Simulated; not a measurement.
**EuSe: frames of a relaxation, V_Eu+V_Se, charge +0, atoms relaxed at the host's cell**

All numbers are calculated (PBE+U (Eu 6 eV), collinear spin, no spin-orbit coupling; PAW set soft_2, 420 eV, k-mesh 2×2×2), not measured.

Positions in Å and forces in eV/Å; free energies count from the last frame.

```
14
Lattice="-6.227 6.227 0.000 -6.227 0.000 6.227 0.000 6.227 6.227" Properties=species:S:1:pos:R:3:forces:R:3 pbc="T T T" step=1 dE=0.245eV
Eu   -6.227    6.227    9.340   -0.035    0.005    0.577
Eu   -6.227    9.340    6.227    0.001    0.594   -0.021
Eu   -9.340    6.227    6.227   -0.597   -0.009   -0.089
Eu   -3.113    6.227    6.227    0.596    0.017   -0.073
Eu   -6.227    3.113    6.227   -0.013   -0.598   -0.032
Eu   -6.227    6.227    3.113   -0.016   -0.001   -0.617
Eu   -3.113    3.113    3.113   -0.010    0.080   -0.052
Se   -9.326    9.320    6.215   -0.036    0.096   -0.219
Se   -6.211    9.300    3.080   -0.259    0.147    0.113
Se   -9.380    6.291    3.090    0.092    0.048    0.012
Se   -3.103    6.217    3.047    0.000   -0.197    0.213
Se   -6.243    3.149    3.112    0.245   -0.096    0.026
Se   -6.227    6.227    0.000   -0.041    0.000   -0.035
Se   -3.136    3.134   -0.004    0.074   -0.085    0.198
```

```
14
Lattice="-6.227 6.227 0.000 -6.227 0.000 6.227 0.000 6.227 6.227" Properties=species:S:1:pos:R:3:forces:R:3 pbc="T T T" step=2 dE=0.123eV
Eu   -6.228    6.232    9.517   -0.008   -0.004   -0.520
Eu   -6.225    9.526    6.230   -0.025   -0.511   -0.025
Eu   -9.530    6.225    6.221    0.511    0.016   -0.041
Eu   -2.932    6.231    6.222   -0.519   -0.014   -0.036
Eu   -6.228    2.928    6.228    0.014    0.523   -0.012
Eu   -6.226    6.230    2.918   -0.014    0.008    0.515
Eu   -3.117    3.118    3.098    0.005    0.004    0.014
Se   -9.333    9.342    6.140   -0.018   -0.011    0.129
Se   -6.294    9.335    3.105    0.111    0.018    0.021
Se   -9.360    6.308    3.088    0.039   -0.141    0.030
Se   -3.103    6.160    3.088   -0.030    0.129    0.019
Se   -6.167    3.131    3.118   -0.104   -0.022   -0.011
Se   -6.235    6.227   -0.012    0.026    0.003    0.023
Se   -3.120    3.116    0.050    0.012    0.003   -0.106
```

```
14
Lattice="-6.227 6.227 0.000 -6.227 0.000 6.227 0.000 6.227 6.227" Properties=species:S:1:pos:R:3:forces:R:3 pbc="T T T" step=5 dE=0.000eV
Eu   -6.229    6.230    9.426    0.000   -0.001    0.028
Eu   -6.229    9.440    6.216   -0.002    0.028    0.000
Eu   -9.439    6.230    6.216   -0.027    0.000    0.002
Eu   -3.019    6.231    6.216    0.027   -0.001    0.002
Eu   -6.230    3.020    6.217    0.001   -0.027    0.000
Eu   -6.230    6.230    3.006    0.001   -0.001   -0.026
Eu   -3.116    3.117    3.103    0.001    0.002    0.000
Se   -9.342    9.344    6.166   -0.001    0.000   -0.002
Se   -6.278    9.344    3.103   -0.006   -0.001   -0.001
Se   -9.343    6.281    3.104    0.002   -0.002   -0.002
Se   -3.116    6.179    3.104   -0.002    0.000   -0.002
Se   -6.180    3.116    3.103    0.004    0.003    0.001
Se   -6.229    6.230   -0.010   -0.001    0.000    0.000
Se   -3.116    3.117    0.040    0.001    0.000    0.002
```

Caveats: a carrier lies in a band of the host or at its edge, so the energy may hold band filling; bands were filled unevenly over the k points at some point of the run; open f or d shells may hold a state above the lowest.

Cost: 4 timed runs behind this (inputs of 2 to 16 atoms) needed 2.1 s to 1.8 min of wall time each, on 8 threads of Arm Neoverse V2. For example: PBE+U cell relaxation (2 atoms), 4 s; PBE+U single point (16 atoms), 12 s; PBE+U relaxation (14 atoms), 1.8 min. Launch command: `dft run input.yaml --threads 8 --pin off --max-ram 14336MiB --backend cpu --events-out ev --progress --plain --runs-dir out`. Each time covers all that its run computed. The machines were shared, so the times are rough. The program was a development build.
